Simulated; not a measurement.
Computed with an electronic-structure code, DFT PBE, scalar-relativistic, plane waves, PAW. Several structures of In4PtSe were relaxed, and the powder pattern of one of them was computed from 10° to 70° in 2θ (λ = 1.5406 Å; lines under 1 % are left out).

Cu Kα1 powder pattern (kinematic, no thermal factors).
```csv
2θ (°),relative intensity
12.39,26
18.75,7
22.54,52
24.94,4
26.63,9
31.38,4
36.80,100
38.02,50
40.14,7
42.51,10
42.71,2
44.65,18
46.01,3
46.83,13
50.09,2
51.16,7
54.69,1
54.86,17
56.48,2
58.33,8
60.05,4
62.00,1
65.33,2
65.49,14
67.90,32
68.64,2
```

**Question.** Which structure gives it?
A.

```
In Pt Se
1.0
     6.95042    0.00000    0.00000
     0.00000    6.95042    0.00000
     0.00000    0.00000    5.95973
In Pt Se
8 2 2
Direct
  0.32887 0.12611 0.00000
  0.32887 0.87389 0.50000
  0.87389 0.32887 0.00000
  0.12611 0.67112 0.00000
  0.67112 0.12611 0.50000
  0.87389 0.67112 0.50000
  0.67112 0.87389 0.00000
  0.12611 0.32887 0.50000
  0.00000 0.00000 0.75000
  0.00000 0.00000 0.25000
  0.50000 0.50000 0.75000
  0.50000 0.50000 0.25000
```

B.

```
In Pt Se
1.0
     4.01294    0.00000    0.00000
    -2.00647    3.47531    0.00000
     0.00000    0.00000   11.29072
In Pt Se
4 1 1
Direct
  0.66667 0.33333 0.87032
  0.33333 0.66667 0.12968
  0.33333 0.66667 0.66138
  0.66667 0.33333 0.33862
  0.00000 0.00000 0.00000
  0.00000 0.00000 0.50000
```

C.

```
In Pt Se
1.0
     3.86722    0.00000    0.00000
    -1.93361    3.34911    0.00000
     0.00000    0.00000   11.92067
In Pt Se
4 1 1
Direct
  0.66667 0.33333 0.13666
  0.33333 0.66667 0.34070
  0.33333 0.66667 0.65930
  0.66667 0.33333 0.86334
  0.00000 0.00000 0.00000
  0.00000 0.00000 0.50000
```

D.

```
In Pt Se
1.0
     4.72962    0.00000    0.00000
     0.00000    4.72962    0.00000
     0.00000    0.00000    7.13584
In Pt Se
4 1 1
Direct
  0.00000 0.50000 0.78001
  0.50000 0.00000 0.78001
  0.00000 0.50000 0.21999
  0.50000 0.00000 0.21999
  0.00000 0.00000 0.00000
  0.50000 0.50000 0.50000
```

**Answer.** D. Its strongest line, at 2θ = 36.80°, has d = λ/(2 sin θ) = 2.440 Å and is the (1 1 2) reflection of the conventional P4/mmm cell with a = 4.730 Å, c = 7.136 Å. The others have their strongest lines at 32.5° (A); 30.2° (B); 30.6° (C).

The cells needn't be stable.
